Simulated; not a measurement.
## A series in volume per atom on TiAs

Periodic Kohn-Sham DFT of a crystal at fixed atoms; pressure and stress are positive in compression; the energy is the free energy less that of spherical unpolarised free atoms; site moments are those in the method's own spheres, positive along +z. The results are calculated, by an electronic-structure code.

Cell of the first row (space group Pm-3m, No. 221):
```
TiAs
1.0
      3.1305     0.0000     0.0000
      0.0000     3.1305     0.0000
      0.0000     0.0000     3.1305
Ti As
1 1
Direct
  0.00000 0.00000 0.00000
  0.50000 0.50000 0.50000
```

Settings of every row: method all-electron LAPW; functional PBE; relativity scalar; k mesh 12x12x12; filling fermi-dirac; smearing width 0.03 eV; basis error target 0.25 meV/atom; nucleus gaussian.

Atom start moment: 0 on all atoms.

Limits: the cell comes from a prototype or a list of computed structures and needn't be the stable phase.

| row | volume per atom (Å³) | energy less free atoms (eV/atom) | pressure (GPa) |
| --- | --- | --- | --- |
| 1 | 15.339 | -6.2441 | 8.41 |
| 2 | 15.82 | -6.2624 | 3.91 |
| 3 | 16.309 | ? | ? |
| 4 | 16.798 | -6.263 | -3.343 |
| 5 | 17.288 | -6.2483 | -6.203 |

Question: what energy less free atoms should row 3 give?

Worked fit of energy less free atoms. Take u = (V_r/V)^(2/3) − 1 with V_r = 16.309 Å³ an atom, which is twice the finite (Eulerian) strain; such expansions in the strain, on which the Birch-Murnaghan equation of state is built, carry the rest volume and the bulk modulus. The shown rows have u = 0.04173, 0.0205, -0.0195, -0.03812. Least squares give energy less free atoms = −6.26822 + 0.0025 × u + 13.783 × u² eV/atom; a straight line predicts inner rows, each left out in turn, worse (root mean square 0.013 against 6.5e-05 eV/atom). All shown rows lie on it to the printed digit. Its lowest point lies at u = -0.0001, or V = 16.31 Å³ an atom, and the curvature there gives the bulk modulus at fixed shape and fractions, B = (4/9)(1 + u)² E″(u)/V = 120 GPa. The withheld row has u = 0, so the fit gives −6.26822 + 0.0025 × (0) + 13.783 × (0)² = -6.2682 eV/atom.

The calculation gave -6.2683 eV/atom. The fit lies 0.0001 eV/atom (0.41 % of the column's range) above it, one unit of the last digit.

The other values of row 3: pressure 0 GPa.

Time and hardware: 5 timed runs behind this (inputs of 2 atoms) needed 32 to 47 s of wall time each (median 35 s), on one thread of Arm Neoverse N1. Launch command: `dft run input.yaml --threads 1 --pin off --max-ram 2048MiB --backend cpu --events-out ev --progress --plain --runs-dir out`. The hosts were shared, so the times are rough. The program was a development build.
